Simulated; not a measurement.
A relaxation computed with an electronic-structure code, from input to last step.

```yaml
crystal:
  lattice:
    - [6.5296476, 0.0, 0.0]
    - [0.0, 6.5296476, 0.0]
    - [0.0, 0.0, 6.5296476]
  atoms:
    - { symbol: Al, position: [0.4988469581, 0.0026193932, 0.0063343939] }
    - { symbol: Al, position: [0.0011685689, 0.4999922699, 0.9944830933] }
    - { symbol: Al, position: [0.0005367193, 0.9976405079, 0.5021811356] }
    - { symbol: Al, position: [0.4974027629, 0.4893224294, 0.9951941473] }
    - { symbol: Al, position: [0.5022119187, 0.0009957059, 0.4922118304] }
    - { symbol: Al, position: [0.9989120809, 0.5008291725, 0.4955919896] }
    - { symbol: Al, position: [0.2487242668, 0.7500482779, 0.246436814] }
    - { symbol: Al, position: [0.501942245, 0.4966034159, 0.5014994689] }
    - { symbol: Ta, position: [0.9953112301, 0.0032550088, 0.9989402657] }
    - { symbol: Ta, position: [0.2526907182, 0.2469296283, 0.2505154374] }
    - { symbol: Ta, position: [0.7496953144, 0.2541078548, 0.2536002293] }
    - { symbol: Ta, position: [0.2479766415, 0.2484329863, 0.7513870819] }
    - { symbol: Ta, position: [0.7508003071, 0.7522359139, 0.2447922073] }
    - { symbol: Ta, position: [0.7451781935, 0.2501660941, 0.7464120459] }
    - { symbol: Ta, position: [0.2505420173, 0.751158173, 0.7451767169] }
    - { symbol: Ta, position: [0.7554143034, 0.7505802289, 0.7551878113] }
  symmetry: { detect: false }
basis:
  ecutwfc: 420
kpoints:
  mp_grid: { grid: [2, 2, 2], shift: [0.5, 0.5, 0.5] }
hamiltonian:
  xc: pbe
scf:
  occupations: { method: gaussian, width: 0.1 }
  lower_state_search: "off"
output:
  forces: true
  stress: true
  eigenvalues: true
relax:
  adjacent_minimum: "off"
  f_tol: 0.04
  max_steps: 50
  cell: { stress_tol: 0.3 }
```

```bash
dft run input.yaml --threads 4 --pin off --max-ram 9216MiB --backend cpu --events-out ev --progress --plain --runs-dir out
```

Method: DFT PBE, scalar-relativistic, plane waves, PAW.

Of 21 frames 10 are shown, positions in Å and forces in eV/Å; the SCF threshold varies from step to step. Steps run on the plane waves of an earlier cell, with a Pulay correction in the pressure. The basis is chosen afresh for the last frame, the zero of the energies, and at times for earlier ones too; energy and pressure can step there, also at an unchanged geometry. Where two frames share a geometry here, they differ by under 2 meV/atom and 0.3 GPa. The mark taken_back stands on steps that the optimiser undid.

```xyz
16
Lattice="6.5296 0.0000 0.0000 0.0000 6.5296 0.0000 0.0000 0.0000 6.5296" Properties=species:S:1:pos:R:3:forces:R:3 pbc="T T T" step=1 free_energy_over_end_meV_per_atom=241.51 pressure_GPa=-4.81
Al    3.2573    0.0171    0.0414   -0.2381   -0.2961   -0.1127
Al    0.0076    3.2648    6.4936    0.2131    0.0870    0.4035
Al    0.0035    6.5142    3.2791    0.0623   -0.0713   -0.4855
Al    3.2479    3.1951    6.4983   -0.0001    0.5024    0.3164
Al    3.2793    0.0065    3.2140   -0.0968   -0.4232    0.2678
Al    6.5225    3.2702    3.2360    0.3183    0.1211    0.0991
Al    1.6241    4.8976    1.6091   -0.1216    0.1339   -0.0953
Al    3.2775    3.2426    3.2746   -0.0988    0.3087   -0.0580
Ta    6.4990    0.0213    6.5227    1.0510   -0.7238    0.7132
Ta    1.6500    1.6124    1.6358   -0.1788    0.9861    0.2554
Ta    4.8952    1.6592    1.6559   -0.0740    0.1057    0.1785
Ta    1.6192    1.6222    4.9063    0.4501    0.1385   -0.5522
Ta    4.9025    4.9118    1.5984   -0.7312   -0.5464    0.2201
Ta    4.8658    1.6335    4.8738   -0.0869    0.1934   -0.3289
Ta    1.6360    4.9048    4.8657    0.3771   -0.1815   -0.3629
Ta    4.9326    4.9010    4.9311   -0.8455   -0.3346   -0.4586
16
Lattice="6.4658 -0.0033 0.0026 -0.0033 6.4306 -0.0020 0.0026 -0.0020 6.4646" Properties=species:S:1:pos:R:3:forces:R:3 pbc="T T T" step=3 free_energy_over_end_meV_per_atom=203.92 pressure_GPa=-0.67
Al    3.1644   -0.0090    0.0542   -0.1060    0.0344    0.0466
Al    0.0398    3.2541    6.4622    0.0185    0.0455   -0.0149
Al    0.0202    6.3731    3.1506    0.0369   -0.0504   -0.1118
Al    3.2058    3.1901    6.4494    0.0033    0.0180   -0.0282
Al    3.2263   -0.0271    3.1791   -0.0451   -0.0082   -0.0622
Al    6.4656    3.2551    3.2332   -0.0388    0.0432    0.0341
Al    1.6110    4.8101    1.5964    0.0317   -0.0921    0.0000
Al    3.2462    3.2145    3.2457    0.0690    0.0220    0.0597
Ta    6.5164   -0.0340    6.5150    0.0853   -0.1091    0.0589
Ta    1.6350    1.6981    1.6672    0.0248    0.1825    0.0705
Ta    4.8395    1.6397    1.6563    0.0024    0.0505   -0.0370
Ta    1.6491    1.6042    4.7955   -0.0808   -0.0154   -0.0559
Ta    4.7774    4.7699    1.6088   -0.1123   -0.1037   -0.0303
Ta    4.8430    1.5857    4.8186    0.0853   -0.1418    0.0820
Ta    1.6548    4.8082    4.7783    0.0529    0.0022   -0.0112
Ta    4.8147    4.8046    4.8487   -0.0270    0.1225   -0.0004
16
Lattice="6.4934 -0.0286 0.0209 -0.0286 6.3050 -0.0048 0.0209 -0.0048 6.5932" Properties=species:S:1:pos:R:3:forces:R:3 pbc="T T T" step=5 free_energy_over_end_meV_per_atom=172.69 pressure_GPa=0.04
Al    3.0686    0.1033    0.1652    0.0526    0.1348   -0.0428
Al    0.0147    3.2322    6.5162   -0.0215   -0.1505    0.0802
Al    0.0615    6.1177    3.0454   -0.0554    0.0301    0.0699
Al    3.2740    2.9635    6.4235    0.1067   -0.0613    0.0300
Al    3.1995    0.0224    3.1474   -0.0091    0.1471    0.0003
Al    6.3702    3.2810    3.4115   -0.0376    0.0435   -0.0601
Al    1.6868    4.6083    1.6003    0.0766   -0.1906   -0.1101
Al    3.3939    3.0475    3.5067    0.1198   -0.1444   -0.0630
Ta    6.6073   -0.0527    6.7505    0.2135   -0.1437    0.3326
Ta    1.6156    1.8539    1.7881    0.0162    0.2160   -0.1093
Ta    4.9134    1.6269    1.7058   -0.1466    0.2062   -0.0299
Ta    1.5322    1.5097    4.8338   -0.0053    0.0244   -0.0434
Ta    4.6709    4.5812    1.6011   -0.0665   -0.2767    0.1452
Ta    5.0161    1.3091    4.9422    0.0376   -0.0060   -0.1192
Ta    1.7085    4.7398    4.8862   -0.1401    0.1583    0.0633
Ta    4.7840    4.8875    5.0166   -0.1409    0.0130   -0.1437
16
Lattice="5.7320 -0.0182 0.0137 -0.0182 6.6703 0.0786 0.0137 0.0786 6.9922" Properties=species:S:1:pos:R:3:forces:R:3 pbc="T T T" step=8 free_energy_over_end_meV_per_atom=99.89 pressure_GPa=2.44
Al    2.8895    0.1809    0.2892   -0.3058    0.0522   -0.0271
Al   -0.0962    3.2718    6.8313    0.2685   -0.1525   -0.2722
Al    0.1149    6.5106    3.2674   -0.6712   -0.1209   -0.2324
Al    2.9947    3.1927    6.7819   -0.3956    0.0866   -0.1799
Al    2.7247   -0.1085    3.1958    0.6067   -0.3245    0.0286
Al    5.7835    3.5860    3.7798    0.1871   -0.0420    0.2375
Al    1.4171    4.7810    1.5044    0.0591    0.1297    0.1197
Al    2.8638    3.4674    3.7992   -0.5407    0.3945    0.2400
Ta    5.6839    0.1430    7.2456    0.4095    0.2281    0.5562
Ta    1.4717    2.0270    1.8559   -0.2885    0.0242    0.7878
Ta    4.3129    1.9013    2.0110    0.2751   -0.2120   -0.0750
Ta    1.3995    1.5111    5.1705    0.3828   -0.0740   -0.9595
Ta    4.2088    4.7235    1.7868    0.2444    0.2744   -0.8181
Ta    4.4132    1.4248    5.0058   -0.4018    0.0133    0.3026
Ta    1.4502    5.3379    5.5721   -0.2462   -0.5724   -0.6390
Ta    4.2042    5.2682    5.3528    0.4167    0.2952    0.9308
16
Lattice="5.6383 0.0119 0.0122 0.0119 6.9413 0.2091 0.0122 0.2091 6.9317" Properties=species:S:1:pos:R:3:forces:R:3 pbc="T T T" step=10 free_energy_over_end_meV_per_atom=39.41 pressure_GPa=-0.23
Al    2.7912    0.3350    0.3036    0.0931    0.0692    0.1089
Al    0.0098    3.3222    6.7154   -0.1633    0.0530   -0.0523
Al    0.0197    6.7178    3.3464    0.1420    0.0915    0.2366
Al    2.8622    3.3861    6.7087    0.0578   -0.0647    0.0258
Al    2.8244   -0.2006    3.1139   -0.1223    0.1175    0.0064
Al    5.6617    3.8916    3.9107   -0.2285    0.1039    0.0528
Al    1.4554    4.9997    1.5661    0.0884    0.0371    0.1140
Al    2.7811    3.9166    3.8778    0.2311    0.0540    0.1467
Ta    5.6430    0.4704    7.3439   -0.3382    0.1361   -0.8013
Ta    1.4117    2.2277    2.0612   -0.1744   -0.6744    0.0940
Ta    4.2309    2.0956    2.0898    0.1441    0.0768    0.1552
Ta    1.4448    1.5937    4.8894    0.0977   -0.3064    0.0423
Ta    4.2690    4.8971    1.5933    0.2267    0.0019   -0.4168
Ta    4.3008    1.5604    4.9382    0.1489   -0.1060    0.0142
Ta    1.3795    5.6404    5.7005   -0.1573    0.5889    0.2734
Ta    4.1995    5.6731    5.6475   -0.0456   -0.1784    0.0001
16
Lattice="5.6515 0.0722 0.0456 0.0722 6.9316 0.2434 0.0456 0.2434 6.9317" Properties=species:S:1:pos:R:3:forces:R:3 pbc="T T T" step=12 free_energy_over_end_meV_per_atom=23.30 pressure_GPa=-0.15
Al    2.7820    0.3766    0.3439    0.1276    0.0761    0.0045
Al    0.0625    3.3391    6.6993   -0.0220    0.0442    0.0762
Al    0.1138    6.7293    3.3741    0.1111    0.0183    0.0653
Al    2.9408    3.4296    6.7529   -0.0184   -0.0980   -0.0116
Al    2.8604   -0.1639    3.1186   -0.0606    0.0642   -0.0050
Al    5.6989    3.9815    3.9765    0.0211    0.0432   -0.1255
Al    1.5666    5.0225    1.6110   -0.0677   -0.1442    0.0402
Al    2.8449    3.9663    3.9405    0.0658   -0.0734   -0.0635
Ta    5.6499    0.5887    7.3382   -0.1975    0.0319   -0.1322
Ta    1.3763    2.2057    2.0943   -0.1551    0.0408    0.2352
Ta    4.2238    2.1622    2.1455   -0.2705    0.0244    0.0810
Ta    1.5648    1.6051    4.9027    0.3515   -0.1626   -0.2027
Ta    4.4020    4.9440    1.5956    0.4393   -0.0703    0.0104
Ta    4.4290    1.6182    4.9589    0.1629   -0.1389   -0.0965
Ta    1.3856    5.7069    5.7626   -0.4515    0.2453   -0.1271
Ta    4.2095    5.7370    5.6991   -0.0361    0.0990    0.2513
16
Lattice="5.6075 0.2574 0.2491 0.2574 6.9200 0.2599 0.2491 0.2599 6.9639" Properties=species:S:1:pos:R:3:forces:R:3 pbc="T T T" step=14 free_energy_over_end_meV_per_atom=19.54 pressure_GPa=1.67 taken_back
Al    2.7835    0.5074    0.4570   -0.4441    0.1704    0.2737
Al    0.3487    3.3208    6.7302    0.0908   -0.0857   -0.2571
Al    0.4235    6.7135    3.3794   -0.0249   -0.1396   -0.2575
Al    3.2083    3.4955    6.8783    0.0216   -0.0201   -0.0135
Al    2.9377   -0.0975    3.1997    0.3246   -0.2535   -0.2270
Al    5.8794    4.1976    4.1942   -0.2347    0.2828    0.5536
Al    1.7854    5.0034    1.6236    0.7074    0.1847   -0.1268
Al    3.0536    4.0654    4.0888   -0.1392    0.3515    0.3005
Ta    5.7680    0.8307    7.6177    0.2167   -0.2584   -0.1706
Ta    1.3500    2.2812    2.1995   -0.2438   -0.8839   -0.6573
Ta    4.1419    2.3480    2.3808    0.3320   -0.1264   -0.1248
Ta    1.8704    1.6241    4.9076   -0.2650    0.3518    0.7813
Ta    4.6976    5.0533    1.8088   -0.4687    0.5858   -0.2111
Ta    4.6857    1.7242    5.1205   -0.0895    0.5140    0.2851
Ta    1.5326    5.8123    5.7822    0.5916   -0.2748    0.7018
Ta    4.4161    5.9179    5.9766   -0.3747   -0.3987   -0.8505
16
Lattice="5.6359 0.2250 0.2058 0.2250 6.9388 0.3196 0.2058 0.3196 6.9485" Properties=species:S:1:pos:R:3:forces:R:3 pbc="T T T" step=17 free_energy_over_end_meV_per_atom=1.91 pressure_GPa=0.16 taken_back
Al    2.7526    0.5080    0.4471    0.0287   -0.0649    0.0672
Al    0.2856    3.3867    6.7116   -0.0175   -0.0148    0.0298
Al    0.3717    6.7401    3.4301    0.0277    0.0095   -0.0262
Al    3.1575    3.5420    6.8581   -0.0093   -0.0206    0.0154
Al    2.9822   -0.0902    3.1661   -0.0633    0.0074   -0.0196
Al    5.8616    4.2281    4.2051    0.0141   -0.0264    0.0084
Al    1.8605    5.0058    1.6526    0.0038   -0.0054    0.0137
Al    3.0159    4.1120    4.1308    0.0048    0.0517   -0.0604
Ta    5.7407    0.8477    7.5456    0.1048    0.0480   -0.0017
Ta    1.2944    2.2466    2.1792    0.0129   -0.0041   -0.0286
Ta    4.1324    2.3568    2.3409    0.0360   -0.0284   -0.0223
Ta    1.8074    1.6626    4.9239    0.0072    0.0960    0.0972
Ta    4.7070    5.0770    1.7868   -0.0814    0.0695    0.0254
Ta    4.6428    1.7741    5.0856   -0.0287    0.0032    0.0104
Ta    1.5173    5.8515    5.8586   -0.0145   -0.0207    0.0357
Ta    4.3645    5.9562    5.9564   -0.0251   -0.1001   -0.1444
16
Lattice="5.6377 0.2259 0.2082 0.2259 6.9411 0.3258 0.2082 0.3258 6.9488" Properties=species:S:1:pos:R:3:forces:R:3 pbc="T T T" step=19 free_energy_over_end_meV_per_atom=0.05 pressure_GPa=0.07
Al    2.7714    0.4906    0.4613    0.0056    0.0046   -0.0016
Al    0.2770    3.3964    6.7224    0.0075   -0.0008    0.0036
Al    0.3688    6.7479    3.4333   -0.0030    0.0028    0.0104
Al    3.1541    3.5430    6.8610    0.0063    0.0081    0.0118
Al    2.9632   -0.0792    3.1703    0.0101    0.0026    0.0121
Al    5.8694    4.2293    4.2092   -0.0055   -0.0065    0.0016
Al    1.8552    5.0053    1.6569    0.0070   -0.0074   -0.0140
Al    3.0192    4.1274    4.1185    0.0076   -0.0172   -0.0024
Ta    5.7640    0.8582    7.5454    0.0029    0.0028   -0.0080
Ta    1.3056    2.2474    2.1812   -0.0154    0.0055    0.0003
Ta    4.1449    2.3573    2.3439   -0.0028   -0.0068   -0.0053
Ta    1.8100    1.6770    4.9382    0.0110    0.0132    0.0217
Ta    4.7036    5.0913    1.7955   -0.0148    0.0155    0.0020
Ta    4.6463    1.7813    5.0937   -0.0123   -0.0078   -0.0077
Ta    1.5176    5.8536    5.8608   -0.0037   -0.0018    0.0061
Ta    4.3661    5.9574    5.9522   -0.0004   -0.0068   -0.0305
16
Lattice="5.6359 0.2310 0.2154 0.2310 6.9464 0.3350 0.2154 0.3350 6.9502" Properties=species:S:1:pos:R:3:forces:R:3 pbc="T T T" step=21 free_energy_over_end_meV_per_atom=0.00 pressure_GPa=0.01
Al    2.7728    0.4947    0.4672   -0.0013    0.0007    0.0047
Al    0.2854    3.4075    6.7276    0.0032    0.0014    0.0027
Al    0.3755    6.7561    3.4422    0.0025   -0.0009    0.0004
Al    3.1630    3.5574    6.8697   -0.0029   -0.0057   -0.0038
Al    2.9656   -0.0724    3.1763   -0.0018   -0.0045   -0.0024
Al    5.8744    4.2426    4.2231    0.0069    0.0006    0.0001
Al    1.8642    5.0088    1.6613    0.0046    0.0028    0.0066
Al    3.0269    4.1368    4.1288   -0.0028    0.0036    0.0008
Ta    5.7712    0.8737    7.5535    0.0024    0.0002   -0.0030
Ta    1.3036    2.2522    2.1867    0.0064   -0.0029   -0.0095
Ta    4.1432    2.3657    2.3519   -0.0027    0.0110    0.0029
Ta    1.8170    1.6864    4.9453   -0.0038    0.0008   -0.0049
Ta    4.7098    5.1029    1.8084   -0.0079   -0.0071    0.0032
Ta    4.6511    1.7926    5.1013   -0.0028   -0.0010    0.0047
Ta    1.5252    5.8656    5.8697   -0.0019    0.0067   -0.0005
Ta    4.3732    5.9739    5.9650    0.0017   -0.0057   -0.0021
```

It took 78 s on 4 threads of Arm Neoverse V1, with other jobs on the host, peak memory 0.71 GiB.

The k mesh is coarse. Spin–orbit coupling is left out, which can shift energies with elements as heavy as these.